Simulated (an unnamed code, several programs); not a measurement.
LiLaO2 as one 4-atom ordering (P4/mmm) on the rocksalt lattice, relaxed with r2SCAN in the unnamed code (plane waves, PAW): the symmetry is P4/mmm (No. 123, tetragonal); a = 3.557 Å, c = 4.592 Å in the conventional setting, 14.53 Å³ an atom. Li is surrounded by 6 O at 2.30–2.52 Å; O is surrounded by 2 Li at 2.30 Å and 4 La at 2.52 Å; La is surrounded by 6 O at 2.30–2.52 Å; O is surrounded by 2 La at 2.30 Å and 4 Li at 2.52 Å. The cell was then scaled with its shape and fractional coordinates held, which makes it stiffer than a relaxed compression. No spin polarisation and no zero-point or thermal motion; the cell was built from a prototype and may be hypothetical.

```tsv
V (Å³/atom)	E (meV/atom)
13.657	21.28
14.529	0.00
14.964	4.53
15.400	17.25
```

**Question.** Pass a cubic E = c₀ + c₁u + c₂u² + c₃u³, with u = V − 14.637 Å³, through these points.

**Answer.** c₀ = 0.29, c₁ = +5.311, c₂ = 24.412, c₃ = -2.9261 (meV and Å³).

**Question.** Where is the minimum, and what bulk modulus follows?

**Answer.** dE/du = 0 at u = -0.107, so V₀ = 14.53 Å³. B = V₀ d²E/dV² = 14.53 × (2c₂ + 6c₃u) = 14.53 × 50.699 = 737 meV/Å³, and 1 meV/Å³ is 0.16022 GPa: 118 GPa. A third-order Birch-Murnaghan fit to all five points gives 14.53 Å³ and 117 GPa.

**Question.** Predict the energy and the pressure at the withheld volume, 14.093 Å³.

**Answer.** With u = -0.544: E ≈ 5.10 meV and P = −dE/dV ≈ +3.82 GPa. The run gives 5.04 meV and, from its stress, +3.81 GPa.

Cost: 5 of the runs behind this (r2SCAN single point; inputs of 4 atoms) took 2.6 to 2.8 s of wall time each (median 2.7 s), on 2 threads of Arm Neoverse V2. Launch command: `dft run input.yaml --threads 2 --pin off --max-ram 2764MiB --backend cpu --events-out ev --progress --plain --runs-dir out`. The hosts were shared, and the unnamed code was a development build.
